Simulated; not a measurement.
Computed properties of SiSiHCl (chair-type functionalised monolayer)

All numbers come from a PAW code. The calculation is spin-unpolarised, and the structure need not be a phase that has been made.

Structure: SiSiHCl as a chair-type functionalised monolayer, at its r2SCAN minimum. In-plane lattice: a = 3.882 Å, b = 3.882 Å, γ = 120.0°; thickness between the outer nuclei 4.28 Å. Si has 1 H at 1.50 Å and 3 Si at 2.36 Å; Si has 1 Cl at 2.06 Å and 3 Si at 2.36 Å; H has 1 Si at 1.50 Å; Cl has 1 Si at 2.06 Å.

```
CELL_PARAMETERS angstrom
3.88236 0.00000 0.00000
-1.94118 3.36222 0.00000
0.00000 0.00000 32.09920
ATOMIC_POSITIONS crystal
Si 0.33333 0.66667 0.32242
Si 0.66667 0.33333 0.29976
H 0.33333 0.66667 0.36900
Cl 0.66667 0.33333 0.23552
```
Periodic in the plane only; c spans the vacuum.

Relaxed lattice by functional, symmetry kept:

| functional | k mesh | a (Å) | thickness (Å) |
| --- | --- | --- | --- |
| PBE | 12×12×1 | 3.915 | 4.30 |
| r2SCAN | 12×12×1 | 3.882 | 4.28 |
| PBEsol | 12×12×1 | 3.879 | 4.30 |
| LDA | 12×12×1 | 3.841 | 4.28 |
| HSE06 | 6×6×1 | 3.891 | 4.28 |

Band edges at fixed r2SCAN geometry:
```csv
level,k mesh,gap (eV),kind,edges,least direct gap (eV),rough cost
LDA,12×12×1,1.75,direct,Γ,1.75,18 core-seconds
PBE,12×12×1,1.86,direct,Γ,1.86,23 core-seconds
r2SCAN,12×12×1,2.14,direct,Γ,2.14,40 core-seconds
HSE06,6×6×1,2.63,indirect,Γ → M,2.67,4 core-minutes
PBE0,6×6×1,3.31,indirect,Γ → M,3.35,4 core-minutes
r2SCAN0,6×6×1,3.44,indirect,Γ → M,3.49,6 core-minutes
LC-ωPBE,6×6×1 alone,7.20,indirect,Γ → M,7.39,8 core-minutes
```
PBE: smearing of 0.02 eV; the others have fixed occupations.
Wave cutoffs: 420 eV, 500 eV (r2SCAN, r2SCAN0).
A mesh marked alone had no extra points solved.
Costs come from shared machines and give only the order; PBE's includes the band path. The runs had 4 threads of Arm Neoverse V2, with other jobs on the host.

HSE06 gives an indirect gap of 2.63 eV, from Γ to M; the least direct gap is 2.67 eV at Γ. The lowest empty level at Γ lies only 38 meV higher, so the place of the conduction bottom isn't settled.

r2SCAN covers 36 % of the step from PBE to HSE06, while HSE06 needs about 6 times r2SCAN's rough cost (on a coarser mesh). Direct and least gap lie within 0.04 eV at some levels, so the kind of gap isn't settled.

For some runs the program warns that the potential is rough where the density is thin, which bears on empty states near the vacuum.
